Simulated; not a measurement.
This input for GdCo2B2 (ThCr2Si2-type structure) was spoiled on purpose:

```yaml
crystal:
  lattice:
    - [-1.24435949, 1.24435949, 3.35120997]
    - [1.24435949, -1.24435949, 3.35120997]
    - [1.24435949, 1.24435949, -3.35120997]
  atoms:
    - { symbol: Gd, position: [0.0, 0.0, 0.0], spin: 7.0, spin_axis: [0.0, 0.0, 1.0] }
    - { symbol: Co, position: [0.75, 0.25, 0.5], spin: 1.5, spin_axis: [0.0, 0.0, 1.0] }
    - { symbol: Co, position: [0.25, 0.75, 0.5], spin: 1.5, spin_axis: [0.0, 0.0, 1.0] }
    - { symbol: B, position: [0.3448556804, 0.3448556804, 0.0] }
    - { symbol: B, position: [0.6551443196, 0.6551443196, 0.0] }
basis:
  ecutwfc: 420
  ecutrho_ratio: 4
kpoints:
  mp_grid: { grid: [12, 12, 12] }
hamiltonian:
  xc: pbe
scf:
  occupations: { method: gaussian, width: 0.05 }
  max_iter: 50
output:
  forces: true
  stress: true
magnetization:
  noncollinear: true
  spin_orbit: true
```

Launched as:
```sh
dft run input.yaml --threads 4 --pin off --max-ram 8192MiB --backend cpu --events-out ev --progress --plain --runs-dir out
```

What the program printed:

```
Warning: output.stress: scf.convergence.dr2_threshold = 1e-7 eV (the SCF's general default) is looser than the 5e-10 eV advised for a printed stress (1e-10 eV for each atom of the cell: 5). What an SCF threshold leaves in a stress goes as its square root, and in the free energy as the threshold itself, and one threshold admits the most on a small cell: of the crystals measured, under no hybrid fun
```

```
SCF iter   1: F=—  HF=-19830.965201 eV  |F-HF|=—  |Δ(HF+E_count)|=         —  Δρ=7.24e-1  dr2=1.01e2  dr2_m=7.89e0  |M|=4.77e0 ∫|m|=4.83e0 μB
SCF iter   2: F=—  HF=-19836.818516 eV  |F-HF|=—  |Δ(HF+E_count)|=    5.85e0  Δρ=9.67e-1  dr2=1.64e2  dr2_m=6.75e0  |M|=3.37e0 ∫|m|=3.39e0 μB
SCF iter   3: F=—  HF=-19826.883577 eV  |F-HF|=—  |Δ(HF+E_count)|=    9.93e0  Δρ=4.04e-1  dr2=3.17e1  dr2_m=7.14e0  |M|=5.20e0 ∫|m|=5.29e0 μB
SCF iter   4: F=—  HF=-19826.710417 eV  |F-HF|=—  |Δ(HF+E_count)|=   1.73e-1  Δρ=3.95e-1  dr2=8.31e0  dr2_m=7.41e0  |M|=5.71e0 ∫|m|=5.79e0 μB
SCF iter   5: F=—  HF=-19827.410617 eV  |F-HF|=—  |Δ(HF+E_count)|=   7.00e-1  Δρ=2.94e-1  dr2=4.10e-1  dr2_m=4.11e0  |M|=5.67e0 ∫|m|=5.76e0 μB
SCF iter   6: F=—  HF=-19827.429578 eV  |F-HF|=—  |Δ(HF+E_count)|=   1.90e-2  Δρ=2.30e-1  dr2=1.39e-1  dr2_m=2.51e0  |M|=5.72e0 ∫|m|=5.80e0 μB
SCF iter   7: F=—  HF=-19827.602676 eV  |F-HF|=—  |Δ(HF+E_count)|=   1.73e-1  Δρ=1.39e-1  dr2=1.76e0  dr2_m=9.23e-1  |M|=5.48e0 ∫|m|=5.58e0 μB
SCF iter   8: F=—  HF=-19827.603733 eV  |F-HF|=—  |Δ(HF+E_count)|=   1.06e-3  Δρ=1.38e-1  dr2=4.01e-1  dr2_m=9.03e-1  |M|=5.64e0 ∫|m|=5.74e0 μB
...
SCF iter  21: F=-19827.694266 eV  HF=-19827.694266 eV  |F-HF|=1.61e-9  |Δ(HF+E_count)|=   1.21e-8  Δρ=8.42e-6  dr2=6.12e-9  dr2_m=1.69e-9  |M|=5.88e0 ∫|m|=5.98e0 μB
SCF 1, on 70 bands, converged in 21 iterations: F = -19827.694266 eV; the run's SCF on all bands comes behind
SCF iter   1: F=—  HF=-19827.694264 eV  |F-HF|=—  |Δ(HF+E_count)|=         —  Δρ=8.90e-6  dr2=6.91e-9  dr2_m=1.25e-9  |M|=5.88e0 ∫|m|=5.98e0 μB
SCF iter   2: F=-19827.694266 eV  HF=-19827.694266 eV  |F-HF|=2.15e-10  |Δ(HF+E_count)|=   1.82e-6  Δρ=4.66e-6  dr2=1.93e-9  dr2_m=9.87e-10  |M|=5.88e0 ∫|m|=5.98e0 μB
```

```
SCF 2 converged in 2 iterations: F = -19827.694266 eV  dr2 = 1.93e-9
SCF converged after 23 iterations (21 of them on 70 bands)
Magnetization: |M| = 5.8768 μB,  M = ( 0.0000,  0.0000, +5.8768) μB
Absolute magnetization: 5.9781 μB (∫|m|, with the PAW one-centre terms)
  site 0: m = ( 0.0000,  0.0000, +5.5258) μB, |m| = 5.5258 μB  (R = 0.84 Å)
  site 1: m = ( 0.0000, +0.0000, +0.0781) μB, |m| = 0.0781 μB  (R = 0.58 Å)
  site 2: m = (+0.0000,  0.0000, +0.0781) μB, |m| = 0.0781 μB  (R = 0.58 Å)
  site 3: m = (+0.0000,  0.0000, -0.0117) μB, |m| = 0.0117 μB  (R = 0.58 Å)
  site 4: m = (+0.0000, +0.0000, -0.0117) μB, |m| = 0.0117 μB  (R = 0.58 Å)
Free energy (F): -19827.694266 eV
E sigma→0 (E₀):  -19827.693271 eV
Entropy (-TS):   -0.001990 eV (-0.398 meV/atom)
Fermi energy:    49.320985 eV
--- Forces (eV/Å), atoms counted from 1 ---
  atom   1  Gd     0.00000000     0.00000000     0.00000000
  atom   2  Co     0.00000000     0.00000000     0.00000000
  atom   3  Co     0.00000000     0.00000000     0.00000000
  atom   4  B      0.00000000     0.00000000    32.72494208
  atom   5  B      0.00000000     0.00000000   -32.72494208
--- Stress (GPa, compression-positive) ---
     1695.520778       0.000000       0.000000
        0.000000    1695.520778       0.000000
        0.000000       0.000000    1355.122749
  P = ⅓ Tr σ = 1582.0548 GPa (15820.548 kbar)
```

Task: What is wrong with it?

Result: A lattice far too small. Against the sound input: crystal.lattice: changed (the cap on iterations is only a precaution).

The run converged all the same; its pressure of 1582 GPa shows the fault against the sound run's. Its energy lies 16407 meV/atom from the sound one. Run time: 26 s on 4 threads of AMD EPYC 9R45 96-Core Processor (Zen 5), on a shared host, peak memory 1 GiB. The run before the change (PBE with spin–orbit coupling, 420 eV, 12×12×12 mesh) gave:

```tsv
run	P (GPa)	gap on the mesh (eV)	cell moment (μB)	largest force component (eV/Å)
sound	0.0	metal	6.95	0.002
spoiled	1582.1	metal	5.88	32.725
```

The two runs also differ in their start: the sound one had the moments 7.28, 0.05, 0.05, 0.00, 0.00 μB typed, and went on from the state of an earlier run.

The Crystallography Open Database holds a cell of this formula and space group, from which this one stands far in volume, proportions or bonds. The database's entry of this formula in the relaxed cell's space group, I4/mmm, has axes of 3.573 × 3.573 × 9.540 Å and 12.18 Å³/atom (1973), the relaxed one 3.555 × 3.555 × 9.575 Å and 12.10.

Of that run: Without a U the 4f levels of Gd lie too near the Fermi level, so their share of the states there, and what hangs on it, is overstated. Only parallel moments were tried, so the real magnetic order may be another.

On the Gd 4f shell the spin moment is 6.82 μB and the orbital moment 0.05 μB, parallel to it, 6.87 μB net (projected on atomic orbitals, along the moments' axis).
